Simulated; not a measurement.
Level of theory: DFT PBE, scalar-relativistic, plane waves, PAW. All cells share a 420 eV cutoff and Γ-centred k meshes spaced at most about 0.3 Å⁻¹ (about 0.25 or finer for metals, 2π included). No spin polarisation.

Temperature and zero-point effects are left out.

**Question.** Which of these relaxed structures of Zr3TiB4 is the lowest in energy?
1. Space group Cmmm (No. 65), orthorhombic, a = 6.793 Å, b = 9.629 Å, c = 3.420 Å. Around Zr on a site of symmetry 2/m lie 6 B at 2.41 Å, 8 Zr at 3.40–3.42 Å and 4 Ti at 3.41 Å; Zr on a site of symmetry mmm has 6 B at 2.48 Å, 2 Ti at 3.40 Å and 10 Zr at 3.41–3.42 Å; around Ti lie 6 B at 2.33–2.34 Å, 10 Zr at 3.40–3.41 Å and 2 Ti at 3.42 Å; B on a site of symmetry 2mm is surrounded by 2 Ti at 2.34 Å and 4 Zr at 2.41–2.48 Å; 1 more site not described.
2. Space group Pm (No. 6), monoclinic, a = 4.958 Å, b = 3.204 Å, c = 6.493 Å, β = 91.1°. Zr on its first site is surrounded by 6 B at 2.54–2.58 Å, 1 B at 2.77 Å, 7 Zr at 3.10–3.38 Å and 2 Ti at 3.10 Å; around Zr on its second site lie 6 B at 2.49–2.53 Å, 1 B at 2.80 Å, 5 Zr at 3.07–3.38 Å and 4 Ti at 3.08 Å; Ti is surrounded by 6 B at 2.36–2.45 Å, 1 B at 2.99 Å, 6 Zr at 3.08–3.10 Å, 2 Ti at 3.20 Å and 2 Zr at 3.43–3.49 Å; around B on its first site lie 2 B at 1.85 Å, 1 Ti at 2.36 Å and 5 Zr at 2.49–2.54 Å; 4 more sites not described.

**Answer.** 2. The other, cell 1, lies 0.35 eV/atom higher. Counting B atoms around Ti and Zr (those within 1.25 times the shortest such distance or 1.15 times the sum of covalent radii, 1.27 where that leaves under three; a plus sign parts nearer from farther groups; a slash parts the counts of unlike sites): cell 2 has Zr 6+1/7, Ti 6; cell 1 has Zr 6, Ti 6. Cell 2 holds B–B chains (shortest 1.85 Å); in cell 1 the shortest B–B distance is 3.19 Å. Both come from invented guesses. The lowest form computed isn't among them: it has space group P-6m2 (No. 187), 13.0 Å³/atom and lies 43 meV/atom below the best shown.

Cells relaxed within their symmetry can be saddle points. Some candidate types were left out of the draw beforehand, so a known form may be missing.
